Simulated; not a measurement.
Calculated Zr-91 NMR of the central transition for ZrO₂ at a changed volume

Cell: a diffraction structure from the COD, relaxed with PBE at fixed cell and then changed (volume scaled by 0.98, ions relaxed).

```cif
data_ZrO2
_symmetry_space_group_name_H-M 'P4_2/nmc:1'
_symmetry_Int_Tables_number 137
_cell_length_a 3.5720
_cell_length_b 3.5720
_cell_length_c 5.1423
_cell_angle_alpha 90.000
_cell_angle_beta 90.000
_cell_angle_gamma 90.000
loop_
_atom_site_label
_atom_site_type_symbol
_atom_site_symmetry_multiplicity
_atom_site_Wyckoff_symbol
_atom_site_fract_x
_atom_site_fract_y
_atom_site_fract_z
Zr Zr 2 a 0.0000 0.0000 0.0000
O O 4 d 0.0000 0.5000 0.2051
```

One atom of each set is listed.

Level of theory: DFT, PBE, plane waves and PAW, scalar-relativistic, 420 eV cutoff, Γ-centred 8×8×6 k-points, Fermi–Dirac smearing 0.02 eV.

Zr-91 has I = 5/2 and Q = -176.0 mb (Pyykkö 2018); at 23.5 T its Larmor frequency is ν₀ = 93.4 MHz. Only the quadrupole interaction is simulated: positions count from each site's isotropic chemical shift, and shift anisotropy, dipolar and J coupling are left out.

Task: Give C_Q, η, the quadrupolar product P_Q = |C_Q|(1 + η²/3)^½, the second-order isotropic shift and the breadth of the pattern (static powder) for each Zr site.

Result: 

```json
{"site": "Zr", "first shell": "8 O at 2.07–2.34 Å", "C_Q (MHz)": "-18.8", "η": "0.00", "P_Q (MHz)": "18.8", "δ_QIS (ppm)": "-243", "breadth (kHz)": "118"}
```

δ_QIS = −(ν_Q²/30ν₀²)[I(I+1) − 3/4](1 + η²/3) × 10⁶ ppm with ν_Q = 3|C_Q|/[2I(2I−1)]; it falls as 1/B₀² in ppm, and the breadth as 1/B₀ in kHz.

An axis of threefold or higher order runs through Zr, so V_zz lies along it and η is zero.

Without spin–orbit coupling (the program notes it for Zr) the gradients can shift by some per cent, and by up to a factor of two, as the program warns. At this changed cell the PBE pressure is 10 GPa.

The relaxation (3 steps) took 9.9 s of wall time (9.8 s of CPU time) and 0.5 GiB at its peak, on 1 thread of Intel Xeon 6975P-C (Granite Rapids) (x86_64; 16 cores open to the job, memory cap 3.0 GiB, no GPU), a shared host with a load of 0.6 a core.
